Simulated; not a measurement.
Input

```yaml
crystal:
  lattice:
    - [2.8552736135, 0.0, 0.0]
    - [0.0, 2.8552736135, 0.0]
    - [0.0, 0.0, 2.8552736135]
  atoms:
    - { symbol: Mn, position: [0.0, 0.0, 0.0], spin: -0.785 }
    - { symbol: Mn, position: [0.5, 0.5, 0.5], spin: -0.785 }
hamiltonian:
  xc: pbe
  pseudopotentials:
    kind: paw
    paw:
      Mn: "pseudopotentials/Mn.paw"
basis:
  ecutwfc: 420
  fft_grid_basis: typed
kpoints:
  mp_grid: { grid: [13, 13, 13], shift: [0, 0, 0] }
magnetization:
  spin_polarized: true
scf:
  occupations: { method: fermi_dirac, width: 0.05 }
  lower_state_search: "off"
output:
  stress: true
```

Terminal output

```
Engine: dft, x86_64-unknown-linux-gnu
Pseudopotentials: kind: paw
Pseudopotential: Mn, paw, valence charge 15, recommended cutoff 420 eV (normal) 
Functional definition: PBE
  parameter kappa = 0.804
  parameter beta = 0.06672455060314922
  exchange = pbe_x(kappa = kappa, mu = beta*pi^2/3)
  correlation = pbe_c(beta = beta)
Crystal: 2 atoms, lattice volume = 23.278 Å³
Basis set: ecut = 420 eV, 461 PW (Γ)
Bands: 20, of which v1, the nominal top of the filled ones, is band 15 counted from 1 (14 counted from 0)
Symmetry: 96 space group operations
Space group: Im-3m (ITA 229), of the structure as read, at distance tolerance 2.9e-5 Å
Magnetic group: BNS 229.140 (UNI 1642), of the structure as read, at distance tolerance 2.9e-5 Å
k-points: 84 of 2197
Non-local potential: Mn, projectors of the file, l = 0: 3, l = 1: 2, l = 2: 3, l = 3: 1
PAW form: soft (Blöchl's): semilocal exchange-correlation on the pseudo side does not see the compensation charge
PAW one-centre angular grid: Mn, 590 points (default); XC on 64 Gauss nodes
Initial density: superposition of atomic densities (chi_scale 0.1, normalization cell)
Starting moments: Σ|m| = 1.57 μB on 2 of 2 sites
Initial wavefunctions: pseudopotential atomic-orbital guess
Functional: x = pbe(κ = 0.804, μ = 0.2195149727645171), c = pbe(β = 0.06672455060314922)
SCF iter   1: F=—  HF=-7797.875912 eV  |F-HF|=—  |Δ(HF+E_count)|=         —  Δρ=6.59e-2 (↑5.73e-2 ↓6.59e-2)  dr2=2.31e0  dr2_m=1.84e-2  M=-1.336 μB ∫|m|=1.337 μB  β_m=0.30  ethr=3.10e-3  ⟨swp⟩=3.2  Hψ=12053  notcnv=0
SCF iter   2: F=—  HF=-7797.398098 eV  |F-HF|=—  |Δ(HF+E_count)|=   4.78e-1  Δρ=2.99e-2 (↑2.99e-2 ↓2.33e-2)  dr2=4.17e-1  dr2_m=4.63e-3  M=-1.416 μB ∫|m|=1.422 μB  β_m=1.00  ethr=3.10e-3  ⟨swp⟩=2.9  Hψ=6720  notcnv=0
SCF iter   3: F=—  HF=-7797.308339 eV  |F-HF|=—  |Δ(HF+E_count)|=   8.98e-2  Δρ=1.20e-2 (↑1.14e-2 ↓1.20e-2)  dr2=1.83e-2  dr2_m=1.17e-2  M=-1.503 μB ∫|m|=1.528 μB  β_m=1.00  ethr=1.39e-3  ⟨swp⟩=2.0  Hψ=5220  notcnv=0
SCF iter   4: F=—  HF=-7797.308442 eV  |F-HF|=—  |Δ(HF+E_count)|=   1.03e-4  Δρ=4.28e-3 (↑4.28e-3 ↓2.95e-3)  dr2=3.56e-4  dr2_m=2.74e-3  M=-1.559 μB ∫|m|=1.590 μB  β_m=1.00  ethr=6.11e-5  ⟨swp⟩=2.6  Hψ=7598  notcnv=0
SCF iter   5: F=—  HF=-7797.314011 eV  |F-HF|=—  |Δ(HF+E_count)|=   5.57e-3  Δρ=4.78e-3 (↑2.44e-3 ↓4.78e-3)  dr2=9.54e-4  dr2_m=2.72e-3  M=-1.616 μB ∫|m|=1.649 μB  β_m=1.00  ethr=1.19e-6  ⟨swp⟩=2.3  Hψ=6462  notcnv=0
SCF iter   6: F=—  HF=-7797.318815 eV  |F-HF|=—  |Δ(HF+E_count)|=   4.80e-3  Δρ=2.80e-3 (↑2.76e-3 ↓2.80e-3)  dr2=3.80e-6  dr2_m=1.65e-3  M=-1.661 μB ∫|m|=1.696 μB  β_m=1.00  ethr=1.19e-6  ⟨swp⟩=2.4  Hψ=5973  notcnv=0
SCF iter   7: F=—  HF=-7797.322701 eV  |F-HF|=—  |Δ(HF+E_count)|=   3.89e-3  Δρ=2.67e-3 (↑2.63e-3 ↓2.67e-3)  dr2=1.13e-6  dr2_m=1.50e-3  M=-1.703 μB ∫|m|=1.740 μB  β_m=0.30  ethr=1.27e-8  ⟨swp⟩=3.0  Hψ=7010  notcnv=0
Mixer restart at iter 7: flushing history
spin-set hold released at iteration 7 (site moments contracting): the magnetisation degrees of freedom join the quasi-Newton model from the next iteration; the mixer history was flushed
SCF iter   8: F=—  HF=-7797.327543 eV  |F-HF|=—  |Δ(HF+E_count)|=   4.84e-3  Δρ=3.98e-3 (↑3.75e-3 ↓3.98e-3)  dr2=1.33e-5  dr2_m=3.17e-3  M=-1.734 μB ∫|m|=1.773 μB  β_m=0.65  ethr=3.75e-9  ⟨swp⟩=3.0  Hψ=8348  notcnv=0
SCF iter   9: F=—  HF=-7797.334827 eV  |F-HF|=—  |Δ(HF+E_count)|=   7.28e-3  Δρ=5.18e-3 (↑5.18e-3 ↓5.17e-3)  dr2=2.70e-5  dr2_m=5.67e-3  M=-1.820 μB ∫|m|=1.864 μB  β_m=0.32  ethr=3.75e-9  ⟨swp⟩=3.6  Hψ=9325  notcnv=0
SCF iter  10: F=—  HF=-7797.336030 eV  |F-HF|=—  |Δ(HF+E_count)|=   1.20e-3  Δρ=4.84e-3 (↑2.16e-3 ↓4.84e-3)  dr2=1.25e-3  dr2_m=2.55e-3  M=-1.858 μB ∫|m|=1.904 μB  β_m=0.47  ethr=3.75e-9  ⟨swp⟩=3.4  Hψ=9219  notcnv=0
SCF iter  11: F=—  HF=-7797.338651 eV  |F-HF|=—  |Δ(HF+E_count)|=   2.62e-3  Δρ=8.35e-4 (↑8.35e-4 ↓4.58e-4)  dr2=3.13e-5  dr2_m=8.57e-5  M=-1.948 μB ∫|m|=2.006 μB  β_m=0.61  ethr=3.75e-9  ⟨swp⟩=3.9  Hψ=9700  notcnv=0
SCF iter  12: F=—  HF=-7797.338692 eV  |F-HF|=—  |Δ(HF+E_count)|=   4.05e-5  Δρ=2.25e-4 (↑2.25e-4 ↓1.42e-4)  dr2=2.24e-6  dr2_m=6.76e-6  M=-1.945 μB ∫|m|=2.003 μB  β_m=0.80  ethr=3.75e-9  ⟨swp⟩=2.5  Hψ=6243  notcnv=0
SCF iter  13: F=—  HF=-7797.338697 eV  |F-HF|=—  |Δ(HF+E_count)|=   4.77e-6  Δρ=2.69e-5 (↑1.39e-5 ↓2.69e-5)  dr2=2.84e-8  dr2_m=8.70e-8  M=-1.943 μB ∫|m|=2.002 μB  β_m=0.90  ethr=3.33e-10  ⟨swp⟩=2.7  Hψ=13518  notcnv=0
SCF iter  14: F=-7797.338697 eV  HF=-7797.338697 eV  |F-HF|=2.60e-9  |Δ(HF+E_count)|=   2.01e-7  Δρ=4.34e-6 (↑4.34e-6 ↓4.20e-6)  dr2=2.77e-11  dr2_m=3.87e-9  M=-1.944 μB ∫|m|=2.003 μB  ethr=9.48e-11  ⟨swp⟩=4.0  Hψ=10578  notcnv=0
SCF 1 converged in 14 iterations: F = -7797.338697 eV  dr2 = 2.77e-11
SCF converged after 14 iterations
Magnetization: -1.9437 μB (14.0282 up, 15.9718 down)
Absolute magnetization: 2.0027 μB (∫|ρ↑−ρ↓|, with the PAW one-centre terms)
Spin contamination: 0.0181 ħ² per cell (⟨S²⟩ above its minimum at these occupations)
Per-site moments (μB) at R_I (Å): [(-0.9730381278462502, 1.0200050371691363), (-0.9730381278462499, 1.0200050371691363)]
Free energy (F): -7797.338697 eV
Harris-Foulkes:  -7797.338697 eV  (|F-HF|=2.60e-9)
Internal energy: -7797.303553 eV  (E = F + TS)
E sigma→0 (E₀):  -7797.321125 eV
Entropy (-TS):   -0.035143 eV (-17.572 meV/atom)
Fermi energy:    18.684374 eV
--- Per-component energies (eV) ---
  E_band       = -365.408599
  E_kinetic    = 611.828151
  E_local      = -3292.067643  (includes V_loc(G=0)·N_el)
  E_nonlocal   = 475.252481
  E_hartree    = 1360.595171
  E_xc         = -229.584159
  E_vxc        = -294.073671  (∫ρ·V_xc dr)
  E_paw        = -2593.836749  (= ΣΔE_a)
  E_vpaw       = -587.537942  (= ΣTr[D̂ρ^β])
  E_aug_tail   = -0.000018  (compensation charges beyond the density's cutoff)
  E_ewald      = -4129.490788
  E_smearing   = -0.035143  (= −TS)
  E_closure    = 0.000000  (closes the sum)
  Σ components = -7797.338697   (vs F -7797.338697, Δ=0.00e0)
--- Stress (GPa, compression-positive) ---
      -13.411095       0.000000       0.000000
        0.000000     -13.411095      -0.000000
        0.000000      -0.000000     -13.411095
  P = ⅓ Tr σ = -13.4111 GPa (-134.111 kbar)
```

Launched by

```sh
dft run input.yaml --threads 1 --pin off --max-ram 3584MiB --backend cpu --events-out ev --progress --plain --runs-dir out
```

On 1 thread of Intel(R) Xeon(R) Platinum 8259CL CPU @ 2.50GHz (Skylake/Cascade Lake) (shared host) this took about 11 s of wall time and 10 s of CPU time.
